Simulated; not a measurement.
# Charge transition levels of an O vacancy in β-Ga2O3 (first site at 0.496, 0.333, 0.628 in fractions of the cell)

Supercell of 119 atoms (a = 12.277 Å, b = 9.142 Å, c = 11.621 Å, α = 90.00°, β = 103.72°, γ = 90.00°), the single k point (¼, ¼, ¼) without its symmetry partners, the program with PAW and plane waves, without spin–orbit coupling. Each charge state was relaxed with PBEsol; other functionals are single points on PBEsol atoms; where several starts ran, each row takes the lowest. The valence top and gap of the host come from its small cell on a dense mesh, with the band extrema sought between the mesh points, lined up by the mean potential. Energies hold the monopole and alignment terms (assumed dielectric constant 10.2) and put the Fermi level at the host's valence top.

PBEsol (host gap 2.22 eV):

| charge | energy less that of q = +2 (eV) | moment (μB) | nearest atoms to the placed atom or the middle of the vacant sites (Å) |
| --- | --- | --- | --- |
| +2 | 0.000 | 0 (no spin) | Ga 2.17, Ga 2.63, Ga 2.63, O 2.68, O 2.76, O 2.76 |
| +1 | 1.376 | 1.0 | Ga 1.83, Ga 1.83, Ga 2.14, O 2.65, O 2.74, O 2.74 |
| 0 | 2.217 | 0 (no spin) | Ga 1.60, Ga 1.60, Ga 2.08, O 2.72, O 2.78, O 2.79 |
| −1* | 5.493 | 0.0 | Ga 1.58, Ga 1.60, Ga 2.07, O 2.73, O 2.78, O 2.79 |

Where do the PBEsol transition levels lie? A level (q/q′) is [E(q′) − E(q)]/(q − q′).

Among the charges computed, from the valence top: (+2/0) at 1.11 eV; (0/−1) at 3.28 eV (with a starred state), above the gap. The state +1 is never the lowest among those computed.

HSE06 (host gap 4.12 eV):

```tsv
charge	energy less that of q = +2 (eV)	moment (μB)	nearest atoms to the placed atom or the middle of the vacant sites (Å)
+2	0.000	0 (no spin)	Ga 2.17, Ga 2.63, Ga 2.63, O 2.68, O 2.76, O 2.76
+1	2.501	1.0	Ga 1.83, Ga 1.83, Ga 2.14, O 2.65, O 2.74, O 2.74
0	4.532	0 (no spin)	Ga 1.60, Ga 1.60, Ga 2.08, O 2.72, O 2.78, O 2.79
```

Where do the HSE06 transition levels lie? A level (q/q′) is [E(q′) − E(q)]/(q − q′).

Among the charges computed, from the valence top: (+2/0) at 2.27 eV. The state +1 is never the lowest among those computed.

By HSE06 the formation energies against the elements at the valence top are -0.25 eV (q = +2), 2.24 eV (q = +1), 4.28 eV (q = 0). Which of these states is stable with the Fermi level 1.03 eV above the valence top?

E(q) + q·E_F gives 1.81 eV (q = +2), 3.27 eV (q = +1), 4.28 eV (q = 0), so q = +2 (charges beyond the list could lie lower).

* the charge sits partly or wholly in a band of the host, so this cell can't place a level with this state, and a match or miss with it says little.

A level within a few tenths of an eV of an edge may be shallow, or near the edge only because that functional's gap is too small. A cell of this size at one k point can't place a shallow carrier.

Semilocal functionals tend to spread a hole or an electron that a hybrid traps, and a hybrid on PBEsol atoms lacks the distortion that traps it.

Each state relaxed from few starts and may have missed a lower structure; the structure can change with the charge, also beyond the atoms listed.

By PBEsol the host's top filled band at this k point lies 0.05 eV below the valence top and its lowest empty band 0.91 eV above the conduction edge. A charge in those bands shifts the levels by as much, and the point-charge term doesn't apply to it.

A level outside the gap means that one of its two charge states isn't stable for a Fermi level in the gap, in this cell.

Both functionals put the (+2/0) level near the middle of their own gap, so this vacancy is a deep donor that should contribute few free electrons at ordinary temperatures. It is therefore an unlikely source of n-type conductivity. The +1 state is never lowest, the signature of negative-U behaviour. Removing an oxygen leaves Ga dangling orbitals of mainly 4s and 4p character, which combine into a bonding state in the gap. As electrons fill it, the nearest Ga atoms draw in towards the vacant site, two of them from 2.63 Å at +2 to 1.60 Å in the neutral state. When it is empty, they move back towards their remaining oxygen neighbours. This relaxation probably outweighs the repulsion between the two electrons and so favours their capture as a pair.

With the Fermi level at the valence top, the HSE06 formation energy of the +2 state is −0.25 eV, which suggests that these vacancies would compensate acceptors and hinder p-type doping. The inequivalent oxygen sites of the crystal may differ in level and formation energy.

Wall times, where recorded: PBEsol single point (3 runs, 2 to 10 atoms), 2.8 to 8.4 s each on 2 to 8 threads, plus one NVIDIA GB300 GPU for 2 of the runs; PBEsol relaxation (4 runs, 119 atoms), 8.3 to 12 s each on one NVIDIA GB200 GPU, with 8 threads; HSE06 single point (6 runs, 2 to 119 atoms), 3.9 s to 26 min each on 2 to 8 threads, plus one NVIDIA GB200 or GB300 GPU for 5 of the runs. They ran on 2 to 8 threads of Arm Neoverse V2 (where recorded), plus one NVIDIA GB200 or GB300 GPU for 11 of the runs. Launch command of the longest: `dft run in.yaml --threads 8 --pin off --max-ram 118750MiB --runs-dir r --events-out ev --progress --plain --backend cuda --devices 0,`. Each time covers all that its run computed. Some machines were shared, and the program was a development build.
